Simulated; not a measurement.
An ordered 4-atom cell of MgCdTe2 on the wurtzite lattice (P3m1), relaxed with r2SCAN, was run under altered settings. All numbers are computed, without spin polarisation but where a row says otherwise.

```
Mg Cd Te
1.0
     4.60695    0.00000    0.00000
    -2.30348    3.98974    0.00000
     0.00000    0.00000    7.51898
Mg Cd Te
1 1 2
Direct
  0.33333 0.66667 0.99734
  0.66667 0.33333 0.50199
  0.33333 0.66667 0.37075
  0.66667 0.33333 0.87991
```

The base run's other keys:
```yaml
kpoints:
  mp_grid: { grid: [6, 6, 2] }
hamiltonian:
  xc: pbe
scf:
  occupations: { method: fixed }
  n_extra_bands: 5
```

It takes 7 iterations with 2731 plane waves at 420 eV and 14 k points, and leaves a mean stress of +0.85 GPa. The gap over this mesh is 1.323 eV. It ran on 4 threads of Arm Neoverse V2, on a shared host.

Outcomes, with energy and stress as changes against the base:
```
                               setting            outcome  ΔF (meV/atom)  Δ mean stress (GPa)  gap on the mesh (eV)  iterations  wall time
      scf.occupations: fermi_dirac 0.2          converged           -0.3                +0.01                 1.324           7      1.5 s
                    scf.mixing.ndim: 2          converged            0.0                 0.00                 1.323           9      1.8 s
               basis.ecutrho_ratio: 12          converged            0.0                 0.00                 1.323           7      1.6 s
                    basis.ecutwfc: 250  converged, warned           +874                +0.25                 1.305           8      0.8 s
            hamiltonian.dispersion: d4          converged           -298                -1.60                 1.323           7      1.5 s
        crystal.symmetry.detect: false          converged            0.0                 0.00                 1.323           7      3.9 s
       kpoints.mp_grid.grid: [8, 8, 1]          converged            -46                -0.28                 1.334           7      1.1 s
                 scf.mixing.beta: 0.05          converged            0.0                 0.00                 1.323          10      1.8 s
kpoints.mp_grid.shift: [0.5, 0.5, 0.5]  converged, warned           -1.6                +0.01                 2.368           7      2.3 s
scf.occupations: methfessel_paxton 0.5          converged           +2.8                -0.04                 1.327           7      1.6 s
                  scf.mixing.beta: 1.0          converged            0.0                 0.00                 1.323           7      1.6 s
         scf.occupations: gaussian 0.5          converged           -0.1                +0.01                 1.324           7      1.5 s
                    basis.ecutwfc: 750          converged           -1.1                 0.00                 1.324           7      2.6 s
                       scf.max_iter: 2      not converged              –                    –                     –           2      1.2 s
```
A dash marks a value that wasn't obtained or can't be compared. Stress is positive in compression. Its mean hides that meshes of lower symmetry stress the axes unequally. The base took 2.1 s.

- basis.ecutwfc: 250. 1237 plane waves in place of 2731. The free energy moves by +874 meV an atom, the mean stress by +0.25 GPa and the gap on the mesh by -0.019 eV (to 1.305). The basis is too small: these are errors of the cutoff. Warned: cutoff below recommended.
- hamiltonian.dispersion: d4. The free energy moves by -298 meV an atom, the mean stress by -1.60 GPa and the gap on the mesh by 0.000 eV (to 1.323). A pairwise correction adds to energy, forces and stress and leaves the bands alone.
- kpoints.mp_grid.grid: [8, 8, 1]. The free energy moves by -46 meV an atom, the mean stress by -0.28 GPa (single components by up to 2.2) and the gap on the mesh by +0.010 eV (to 1.334). The mesh is too coarse.
- kpoints.mp_grid.shift: [0.5, 0.5, 0.5]. The free energy moves by -1.6 meV an atom, the mean stress by +0.01 GPa and the gap on the mesh by +1.045 eV (to 2.368). The mesh breaks the crystal's symmetry, so the stress, and any force that symmetry no longer fixes, lose it too. The gap changes mostly because other points are sampled; a mesh that misses a band edge overestimates it. Warned: symmetry narrowed by mesh.
- scf.max_iter: 2. No converged result was reached. It stopped after 2 iterations; the base needs 7. Nothing that it printed is a property of the solid. Error: did not converge after 2 iterations: dr2 = 1.56e-3 (threshold 1.00e-7), under the density mixer `msr1`, which `scf.mixing.algorithm: auto` chose by the deck's other keys (type `scf.mixing.algorithm: msr1` to keep it) […]

Within 1 meV an atom, 0.1 GPa and 0.005 eV of the base stay: scf.occupations: fermi_dirac 0.2; scf.mixing.ndim: 2; basis.ecutrho_ratio: 12; crystal.symmetry.detect: false; scf.mixing.beta: 0.05; scf.mixing.beta: 1.0; scf.occupations: gaussian 0.5.

No spin-orbit coupling is included; it can move band edges with weight on the heavy atoms by tenths of an eV.
